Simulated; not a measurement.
# MgSe: relaxed-ion elastic tensor

Method: DFT PBE, scalar-relativistic, plane waves, PAW. Settings: 420 eV plane-wave cutoff, Γ-centred 4×4×6 mesh, fixed occupations. No spin polarisation.

Equilibrium structure at this level:
```
CELL_PARAMETERS angstrom
7.23792 0.00000 0.00000
0.00000 7.23792 0.00000
0.00000 0.00000 4.29378
ATOMIC_POSITIONS crystal
Mg 0.67210 0.67210 0.00000
Mg 0.82790 0.17210 0.50000
Mg 0.32790 0.32790 0.00000
Mg 0.17210 0.82790 0.50000
Se 0.81139 0.81139 0.50000
Se 0.68861 0.31139 0.00000
Se 0.18861 0.18861 0.50000
Se 0.31139 0.68861 0.00000
```

It was reached by relaxing an invented guess, and it needn't be the stable form of this composition.

**Question.** Give the relaxed-ion elastic constants (GPa, Voigt order xx yy zz yz xz xy, on the Cartesian axes of the cell above).

**Answer.**
C11 = 43.9, C12 = 37.0, C13 = 35.3, C22 = 43.9, C23 = 35.3, C33 = 74.6, C44 = 13.3, C55 = 13.3, C66 = 17.1 GPa; the others vanish.

**Question.** Is the crystal stable against homogeneous strain?

**Answer.** Yes: the least eigenvalue of the tensor is 6.9 GPa.

**Question.** And the moduli of a polycrystal (Hill averages)?

**Answer.** B = 41 GPa, G = 11 GPa, E = 29 GPa, ν = 0.38.

Cost: the PBE elastic-constant run behind this (8 atoms in its input) took 4.2 min (wall time) on 4 threads of Arm Neoverse V2, with a peak memory of 0.96 GiB. Command: `dft run input.yaml --threads 4 --pin off --max-ram 8192MiB --backend cpu --events-out ev --progress --plain --runs-dir out`. The host was shared, and the program was a development build.
